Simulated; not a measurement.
**Calculated with an electronic-structure code: GaCo$_{3}$N, single run**

The input file (plane waves):

```yaml
crystal:
  lattice:
    - [3.719267, 0.006686, 0.017228]
    - [0.006686, 3.709481, -0.001878]
    - [0.017228, -0.001878, 3.726941]
  atoms:
    - { symbol: Ga, position: [0.044272, 0.999631, 0.994716] }
    - { symbol: Co, position: [0.98171, 0.538214, 0.521802], spin: 1.0 }
    - { symbol: Co, position: [0.506482, 0.006921, 0.543676], spin: 1.1 }
    - { symbol: Co, position: [0.490779, 0.487487, 0.937542], spin: 1.0 }
    - { symbol: "N", position: [0.480625, 0.504942, 0.475146] }
kpoints:
  mp_grid: { grid: [5, 5, 5], shift: [0.0, 0.5, 0.5] }
magnetization:
  spin_polarized: true
scf:
  occupations: { method: cold, width: 0.05 }
  n_extra_bands: 32
hamiltonian:
  pseudopotentials: { kind: paw }
  xc: r2scan
basis:
  ecutwfc: 500
output:
  forces: true
  stress: true
  eigenvalues: true
```

Launch command:

```bash
dft run input.yaml --threads 1 --pin off --max-ram 2560MiB --backend cpu --events-out ev --progress --plain --runs-dir out
```

Origin of the cell: a cell with some sites substituted, so it need not be a known compound.

Output (shortened):

```
scf.n_extra_bands = 32 over 35 filled bands (N_el = 69.0): the run solves 67 bands
Pseudopotentials: kind: paw
Pseudopotential: Ga, paw, valence charge 13, recommended cutoff 500 eV (meta_gga), Ga.paw
Pseudopotential: Co, paw, valence charge 17, recommended cutoff 500 eV (meta_gga), Co.paw
Pseudopotential: N, paw, valence charge 5, recommended cutoff 500 eV (meta_gga), N.paw
Functional definition: r2SCAN
  exchange = r2scan_x(k0 = k0, k1 = k1, a1 = a1)
  correlation = r2scan_c
Crystal: 5 atoms, lattice volume = 51.418 Å³
Basis set: ecut = 500 eV, 1325 PW (Γ), exchange–correlation on 120×120×120 points (64 copies of the dense FFT grid, shifted against one another)
Bands: 67, of which v1, the nominal top of the filled ones, is band 35 counted from 1 (34 counted from 0)
[… 15 lines left out …]
Starting moments: Σ|m| = 3.1 μB on 3 of 5 sites
Functional: x = r2scan, c = r2scan; τ floored in thin density (d = 2e-4 eV/Å³)
SCF iter   1: F=—  HF=-19563.266818 eV  Δρ=4.76e-2  dr2=1.32e0  dr2_τ=7.29e-2  dr2_m=4.04e-1  M=3.114 μB ∫|m|=3.436 μB
SCF iter   2: F=—  HF=-19565.085487 eV  Δρ=2.85e-2  dr2=1.03e0  dr2_τ=1.01e-2  dr2_m=1.61e-2  M=3.149 μB ∫|m|=3.609 μB  defer=1971  κ⁻¹=1.0e0(r=1)
SCF iter   3: F=—  HF=-19567.225477 eV  Δρ=2.34e-2  dr2=1.02e0  dr2_τ=5.32e-3  dr2_m=7.24e-4  M=3.163 μB ∫|m|=3.664 μB  defer=3269  κ⁻¹=9.6e-2(r=2)
SCF iter   4: F=—  HF=-19567.754401 eV  Δρ=2.07e-2  dr2=8.80e-1  dr2_τ=4.54e-3  dr2_m=5.71e-4  M=3.165 μB ∫|m|=3.663 μB  defer=3271  κ⁻¹=1.3e-2(r=3)
SCF iter   5: F=—  HF=-19569.283638 eV  Δρ=7.21e-3  dr2=1.52e-1  dr2_τ=1.84e-3  dr2_m=1.04e-4  M=3.168 μB ∫|m|=3.659 μB  defer=3271  κ⁻¹=7.3e-4(r=4)
SCF iter   6: F=—  HF=-19569.211647 eV  Δρ=6.36e-3  dr2=4.80e-2  dr2_τ=7.87e-4  dr2_m=1.32e-4  M=3.161 μB ∫|m|=3.644 μB  defer=3258
SCF iter   7: F=—  HF=-19569.245893 eV  Δρ=5.41e-3  dr2=3.10e-2  dr2_τ=6.40e-4  dr2_m=4.75e-5  M=3.166 μB ∫|m|=3.648 μB  defer=3258  κ⁻¹=1.0e0(r=1)
SCF iter   8: F=—  HF=-19569.292774 eV  Δρ=2.69e-3  dr2=8.83e-3  dr2_τ=1.66e-4  dr2_m=2.10e-5  M=3.177 μB ∫|m|=3.660 μB  defer=3258  κ⁻¹=1.7e-2(r=2)
SCF iter   9: F=—  HF=-19569.294296 eV  Δρ=8.13e-4  dr2=1.06e-3  dr2_τ=1.10e-5  dr2_m=1.03e-5  M=3.178 μB ∫|m|=3.664 μB  defer=3258  κ⁻¹=3.7e-3(r=3)
SCF iter  10: F=—  HF=-19569.294445 eV  Δρ=4.69e-4  dr2=2.24e-4  dr2_τ=5.92e-6  dr2_m=3.81e-6  M=3.178 μB ∫|m|=3.664 μB  defer=3258  κ⁻¹=9.9e-4(r=4)
SCF iter  11: F=—  HF=-19569.294609 eV  Δρ=2.43e-4  dr2=1.18e-4  dr2_τ=7.05e-7  dr2_m=9.97e-7  M=3.178 μB ∫|m|=3.663 μB  defer=3258  κ⁻¹=5.2e-4(r=5)
SCF iter  12: F=—  HF=-19569.293310 eV  Δρ=2.13e-4  dr2=5.62e-5  dr2_τ=4.73e-7  dr2_m=5.69e-6  M=3.178 μB ∫|m|=3.663 μB  defer=3258
SCF iter  13: F=—  HF=-19569.293314 eV  S|Δr|=    0.00e0  Δρ=1.87e-4  dr2=3.29e-5  dr2_τ=2.48e-7  dr2_m=1.71e-6  M=3.178 μB ∫|m|=3.663 μB  defer=3258  κ⁻¹=1.0e0(r=1)
SCF iter  14: F=—  HF=-19569.293316 eV  S|Δr|=    0.00e0  Δρ=1.44e-4  dr2=2.42e-5  dr2_τ=1.58e-7  dr2_m=8.32e-7  M=3.178 μB ∫|m|=3.664 μB  defer=3258  κ⁻¹=6.5e-2(r=2)
SCF iter  15: F=—  HF=-19569.293321 eV  S|Δr|=    0.00e0  Δρ=7.24e-5  dr2=7.14e-6  dr2_τ=6.08e-8  dr2_m=1.37e-7  M=3.179 μB ∫|m|=3.664 μB  defer=3258  κ⁻¹=1.8e-2(r=3)
SCF iter  16: F=—  HF=-19569.293324 eV  S|Δr|=    0.00e0  Δρ=5.93e-5  dr2=4.74e-6  dr2_τ=2.54e-8  dr2_m=1.25e-7  M=3.179 μB ∫|m|=3.665 μB  defer=3258  κ⁻¹=1.4e-2(r=4)
SCF iter  17: F=—  HF=-19569.293325 eV  S|Δr|=    0.00e0  Δρ=5.09e-5  dr2=2.78e-6  dr2_τ=1.42e-8  dr2_m=1.00e-7  M=3.179 μB ∫|m|=3.665 μB  defer=3258  κ⁻¹=7.2e-3(r=5)
SCF iter  18: F=—  HF=-19569.293324 eV  S|Δr|=    0.00e0  Δρ=2.26e-5  dr2=5.38e-7  dr2_τ=7.01e-9  dr2_m=2.39e-8  M=3.180 μB ∫|m|=3.665 μB  defer=3258  κ⁻¹=1.1e-3(r=6)
SCF iter  19: F=—  HF=-19569.293325 eV  S|Δr|=    0.00e0  Δρ=1.56e-5  dr2=2.44e-7  dr2_τ=4.36e-9  dr2_m=4.16e-9  M=3.180 μB ∫|m|=3.665 μB  defer=3258  κ⁻¹=1.4e-4(r=7)
SCF iter  20: F=-19569.293325 eV  HF=-19569.293325 eV  S|Δr|=    0.00e0  Δρ=9.56e-6  dr2=9.45e-8  dr2_τ=1.02e-9  dr2_m=2.77e-9  M=3.180 μB ∫|m|=3.666 μB
SCF 1 converged in 20 iterations: F = -19569.293325 eV  dr2 = 9.45e-8
this state was not tested for a lower state beside it, because cold or Methfessel-Paxton smearing, or corrected tetrahedra, fill the levels in a way that the test cannot read (fill_not_monotonic; see scf.lower_state_search)
SCF converged after 20 iterations
Magnetization: 3.1797 μB (36.0899 up, 32.9101 down)
Absolute magnetization: 3.6657 μB (∫|ρ↑−ρ↓|, with the PAW one-centre terms)
Spin contamination: 0.0889 ħ² per cell (⟨S²⟩ above its minimum at these occupations)
Per-site moments (μB) at R_I (Å): [(-0.032538, 0.987316), (1.012749, 0.769634), (1.048862, 0.770338), (0.999248, 0.711719), (0.111487, 0.711719)]
Free energy (F): -19569.293325 eV
Harris-Foulkes:  -19569.293325 eV  (|F-HF|=6.14e-9)
Internal energy: -19569.293447 eV  (E = F + TS)
E sigma→0 (E₀):  -19569.293366 eV
Entropy (-TS):   0.000122 eV (0.024 meV/atom)
Fermi energy:    17.515942 eV
--- Per-component energies (eV) ---
  E_band       = -794.532080
  E_kinetic    = 1618.135534
  E_local      = -11017.858985  (includes V_loc(G=0)·N_el)
  E_nonlocal   = 1860.224883
  E_hartree    = 4757.314502
  E_xc         = -595.415535
  E_vxc        = -834.779673  (∫ρ·V_xc dr)
  E_paw        = -6715.642988  (= ΣΔE_a)
  E_vpaw       = -1986.942861  (= ΣTr[D̂ρ^β])
  E_aug_tail   = 0.000073  (compensation charges beyond the density's cutoff)
  E_vtau       = 52.087995  (kinetic-family band-sum trace: ∫τ·v_τ [+ j·A + Jᵃ·Aᵃ] dr)
  E_ewald      = -9474.482679
  E_core_change = -1.568253  (= ΣΔE_core)
  E_smearing   = 0.000122  (= −TS)
  Σ components = -19569.293325   (vs F -19569.293325, Δ=0.00e0)
--- Forces (eV/Å), atoms counted from 1 ---
  atom   1  Ga    -1.147054     0.158600     0.386226
  atom   2  Co     0.559157    -0.481030    -1.541300
  atom   3  Co     0.027326    -0.274662    -2.160373
  atom   4  Co     0.063349     0.448247     5.194752
  atom   5  N      0.497220     0.148841    -1.879268
  max |Σ_I F_I| component: 3.76e-5 eV/Å
--- Stress (GPa, compression-positive) ---
        4.849529      -0.983432      -3.118836
       -0.983346       9.029423       3.035508
       -3.118794       3.035505      13.038326
  P = ⅓ Tr σ = 8.9724 GPa (89.724 kbar)
```

Caveats: one start, so the magnetic state may not be the lowest; the given cell is far from equilibrium, with atoms too close or a volume far off; the k mesh is coarse if the cell is a metal.

It ran for 3.3 min on 1 thread of Arm Neoverse V2 (shared host), peak memory 0.76 GiB, from the program's own first density.
